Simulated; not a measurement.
Ta₅N: start and end of a relaxation

This trial cell of Ta₅N was written down by chemical analogy (P-3m1, No. 164). Its size is a guess.

start.cif

```cif
data_structure
_symmetry_space_group_name_H-M 'P-3m1'
_symmetry_Int_Tables_number 164
_cell_length_a 3.0000
_cell_length_b 3.0000
_cell_length_c 11.4700
_cell_angle_alpha 90.000
_cell_angle_beta 90.000
_cell_angle_gamma 120.000
_cell_volume 89.40
loop_
_atom_site_label
_atom_site_type_symbol
_atom_site_symmetry_multiplicity
_atom_site_Wyckoff_symbol
_atom_site_fract_x
_atom_site_fract_y
_atom_site_fract_z
_atom_site_occupancy
Ta1 Ta 2 d 0.66667 0.33333 0.89500 1
Ta2 Ta 2 d 0.66667 0.33333 0.30200 1
Ta3 Ta 1 b 0.00000 0.00000 0.50000 1
N1 N 1 a 0.00000 0.00000 0.00000 1
```

Computed with DFT PBE, scalar-relativistic, plane waves, PAW. Cutoff 420 eV, Gaussian smearing, Γ-centred meshes. Cell and atoms relax first on a coarse mesh, the cell is then made exact in the group found at 0.06 to 0.08 Å, and last on a converged mesh; the steps can't lower the symmetry of their start. No spin polarisation.

end.cif

```cif
data_structure
_symmetry_space_group_name_H-M 'P-3m1'
_symmetry_Int_Tables_number 164
_cell_length_a 3.0516
_cell_length_b 3.0516
_cell_length_c 12.1286
_cell_angle_alpha 90.000
_cell_angle_beta 90.000
_cell_angle_gamma 120.000
_cell_volume 97.81
loop_
_atom_site_label
_atom_site_type_symbol
_atom_site_symmetry_multiplicity
_atom_site_Wyckoff_symbol
_atom_site_fract_x
_atom_site_fract_y
_atom_site_fract_z
_atom_site_occupancy
Ta1 Ta 2 d 0.66667 0.33333 0.89437 1
Ta2 Ta 2 d 0.66667 0.33333 0.30379 1
Ta3 Ta 1 b 0.00000 0.00000 0.50000 1
N1 N 1 a 0.00000 0.00000 0.00000 1
```

The symmetry stays P-3m1 (No. 164). The volume per atom grows by 9.4 %, from 14.9 to 16.3 Å³. The shortest distance goes from 2.11 Å (Ta–N) to 2.18 Å (Ta–N).

For Ta₅N, the volume per atom is 16.30 Å³, the density is 15.60 g/cm³ and the energy over the elements is −0.30 eV/atom. The gap on the 12×12×4 mesh of the 6-atom cell is 0 eV (a metal).

Energies over the elements count from the elements' standard structures at the same level (N₂ as a molecule), with no fitted energy shifts.

The last run used Gaussian smearing of 0.10 eV. These runs have no spin–orbit coupling, which can matter for Ta. Symmetry constrained the relaxation, so the result can be a saddle point. Another cell of the same search, in I4/mmm, lies 71 meV/atom lower, so this cell isn't the stable form at this level.

Wall-clock times with 6 atoms in the input, where recorded: PBE single point (2 runs), 8.6 s each; PBE cell relaxation (3 runs), 13 s to 2.3 min each. They ran on one thread of Intel Xeon Platinum 8488C (Sapphire Rapids). Launch command: `dft run input.yaml --threads 1 --pin off --max-ram 2560MiB --backend cpu --events-out ev --progress --plain --runs-dir out`. Each time covers all that its run computed. The hosts were shared with other jobs. The program was a development build.
